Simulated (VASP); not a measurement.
Set up this calculation in VASP 6.6.1, as the native input.

| Item | Value |
| --- | --- |
| Task | relaxation of cell and atoms |
| Functional | PBEsol |
| Potentials or basis | VASP PAW PBE potentials, release 64 (In_d, Ga_d, As) |
| Cutoff | 600 eV |
| k mesh | 6 × 6 × 6 |
| Occupations | gaussian, width 0.03 eV |
| Spin | no spin polarisation |
| Further INCAR settings | ALGO = Normal; EDIFF = 1e-06; IBRION = 2; EDIFFG = -0.01; NSW = 90; ISIF = 3 |

The structure of InGaAs2 lies in POSCAR:

```
InGaAs2
1.0
   -5.8448500000      5.8448500000      0.0000000000
   -5.8448500000      0.0000000000      5.8448500000
    0.0000000000      5.8448500000      5.8448500000
In Ga As
4 4 8
Direct
    0.0000000000      0.0000000000      0.0000000000
    0.5000000000      0.0000000000      0.0000000000
    0.0000000000      0.5000000000      0.0000000000
    0.5000000000      0.0000000000      0.5000000000
    0.0000000000      0.0000000000      0.5000000000
    0.5000000000      0.5000000000      0.0000000000
    0.0000000000      0.5000000000      0.5000000000
    0.5000000000      0.5000000000      0.5000000000
    0.8750000000      0.8750000000      0.3750000000
    0.3750000000      0.8750000000      0.3750000000
    0.8750000000      0.3750000000      0.3750000000
    0.8750000000      0.8750000000      0.8750000000
    0.3750000000      0.3750000000      0.3750000000
    0.3750000000      0.8750000000      0.8750000000
    0.8750000000      0.3750000000      0.8750000000
    0.3750000000      0.3750000000      0.8750000000
```

The cell was built by a generator and needn't be a form met in nature.

One way to write it, as run:

INCAR

```
  PREC = Accurate
  ENCUT = 600
  EDIFF = 1E-6
  ISMEAR = 0
  SIGMA = 0.03
  LREAL = F
  LASPH = T
  NELM = 80
  ALGO = Normal
  ISIF = 3
  LWAVE = F
  LCHARG = F
  GGA = PS
  IBRION = 2
  NSW = 90
  EDIFFG = -0.01
  LUSENCCL = F
```

KPOINTS

```
Automatic mesh
0
Gamma
  6 6 6
```

Potentials or basis: VASP PAW PBE potentials, release 64 (In_d, Ga_d, As).

Command:

```bash
$ cat potpaw_PBE.64/In_d/POTCAR potpaw_PBE.64/Ga_d/POTCAR potpaw_PBE.64/As/POTCAR > POTCAR
$ mpirun -np 1 vasp_std > vasp.out
```

Results of the run:

The relaxed volume is 25.43 Å³/atom. The relaxed cell is a = 8.319 Å, b = 8.315 Å, c = 8.315 Å, α = 60.08°, β = 59.98°, γ = 59.98°, the space group after relaxing (to 0.05 Å) is Ima2 (No. 46) and the energy gained by relaxing is 37.3 meV/atom. The ionic steps are 9. The pressure after relaxing is 0.0 GPa, the largest force after relaxing is 0.010 eV/Å and the band gap on the k mesh is 0.02 eV, direct.

Caveat: the PAW data sets were made with another functional, which shifts forces and pressure a little; spin-orbit coupling is left out, which moves the levels of the heavy elements.

Run time: 74 min on 1 × NVIDIA H100 80GB with 1 thread of AMD EPYC 7R13 Processor (Zen 3), with other jobs on the host, peak memory 2.6 GiB.
